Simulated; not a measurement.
The guess for MoS2 was proposed by analogy with related compounds (P6_3/mmc, No. 194). Its size is a guess.

```cif
data_structure
_symmetry_space_group_name_H-M 'P6_3/mmc'
_symmetry_Int_Tables_number 194
_cell_length_a 3.1800
_cell_length_b 3.1800
_cell_length_c 14.0000
_cell_angle_alpha 90.000
_cell_angle_beta 90.000
_cell_angle_gamma 120.000
_cell_volume 122.61
loop_
_atom_site_label
_atom_site_type_symbol
_atom_site_symmetry_multiplicity
_atom_site_Wyckoff_symbol
_atom_site_fract_x
_atom_site_fract_y
_atom_site_fract_z
_atom_site_occupancy
Mo1 Mo 2 c 0.66667 0.33333 0.75000 1
S1 S 4 f 0.33333 0.66667 0.63850 1
```

The calculation used DFT PBE, scalar-relativistic, plane waves, PAW. Cutoff 420 eV, Gaussian smearing, Γ-centred meshes. Cell and atoms relax first on a coarse mesh, the cell is then made exact in the group found at 0.06 to 0.08 Å, and last on a converged mesh; the steps can't lower the symmetry of their start. Collinear spin, starting moments Mo 1.0 (×2) μB; the moments died out early, so the last step has no spin.

A guess keeps its type if space group and coordination stay and the shape of the cell changes little (axis ratios within about 15 %, angles within 6°); the volume may change.

Problem. Does it keep its structure type, or change into something else?

Solution. It keeps its type. The symmetry stays P6_3/mmc (No. 194). The end has the 2H molybdenite type. The volume per atom grows by 5.4 %, from 20.4 to 21.5 Å³. The shortest distance stays 2.41 Å (Mo–S). The ratio c/a of the conventional cell changes by a factor of 1.05. Counting neighbours within 15 % of an atom's shortest distance, the start has Mo 6, S 3 and the end Mo 6, S 3.

The zero of energy is the elements' standard structures at the same level; no fitted shifts are applied.

Problem. At what energy does it end?

Solution. −0.893 eV/atom. It lies below the elements, which doesn't yet make it stable against other compounds or structures.

The last run used a 12×12×2 mesh (in the run's order of axes) for its 6-atom cell and Gaussian smearing of 0.02 eV. No dispersion correction is applied, so the spacing and binding between layers, chains or molecules are poorly described. The reference form of S is held partly by dispersion forces, which this level lacks. A later test with randomly moved atoms came back to the same energy, though modes that don't fit the test's cell weren't probed.

Run times: of two of the runs behind this (PBE cell relaxation; inputs of 6 atoms), the shorter took 2.8 s of wall time and the longer 29 s, on one thread of AMD EPYC 9R45 (Zen 5). Launch command: `dft run input.yaml --threads 1 --pin off --max-ram 2560MiB --backend cpu --events-out ev --progress --plain --runs-dir out`. The hosts were shared, and the program was a development build.
